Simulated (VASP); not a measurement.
Here is a VASP 6.6.1 calculation.

File POSCAR:

```
SiS2
1.0
    1.6410605768      0.9474667658      5.9318987607
   -1.6410605768      0.9474667658      5.9318987607
    0.0000000000     -1.8949335315      5.9318987607
Si S
1 2
Direct
    0.0000000000      0.0000000000      0.0000000000
    0.2596321464      0.2596321464      0.2596321464
    0.7403678536      0.7403678536      0.7403678536
```

File INCAR.step1:

```
PREC = Accurate ; ENCUT = 520
EDIFF = 1E-5 ; ISMEAR = 0
SIGMA = 0.01 ; LREAL = F
LASPH = T ; NELM = 100
ALGO = Normal ; ISIF = 2
LWAVE = T ; LCHARG = F
NBANDS = 15 ; GGA = PE
```

Contents of INCAR.step2:

```
PREC = Accurate ; ENCUT = 520
EDIFF = 1E-6 ; ISMEAR = 0
SIGMA = 0.01 ; LREAL = F
LASPH = T ; NELM = 100
ALGO = Normal ; ISIF = 2
LWAVE = F ; LCHARG = F
GGA = PE ; LHFCALC = T
HFSCREEN = 0.2079 ; PRECFOCK = Normal
NBANDS = 15 ; ISTART = 1
```

File KPOINTS:

```
regular mesh
0
Gamma
  4 4 4
```

Potentials or basis: VASP PAW PBE potentials, release 64 (Si, S).

Launch:

```sh
$ cat potpaw_PBE.64/Si/POTCAR potpaw_PBE.64/S/POTCAR > POTCAR
$ cp INCAR.step1 INCAR
$ mpirun -np 1 vasp_std > vasp.out
$ cp INCAR.step2 INCAR
$ mpirun -np 1 vasp_std > vasp.out
```

Estimate the pressure.

-0.6 GPa.

Predict the band gap on the k mesh.

2.22 eV, indirect (least direct gap 2.67 eV).

Stress tensor (GPa, compression positive):
```
-0.05  0.00  0.00
 0.00 -0.05  0.00
 0.00  0.00 -1.60
```

Caveat: the k mesh is coarse (spacing up to 0.56 Å⁻¹), so the values aren't converged, least of all with exact exchange; the PAW data sets were made with another functional, which shifts forces and pressure a little. A k mesh can miss the band edges.

Cost: the HSE06 single point behind this (3 atoms in its input) took 23 min of wall time on one MPI rank of Intel Xeon Platinum 8488C (Sapphire Rapids). The host was shared, so the time is rough.
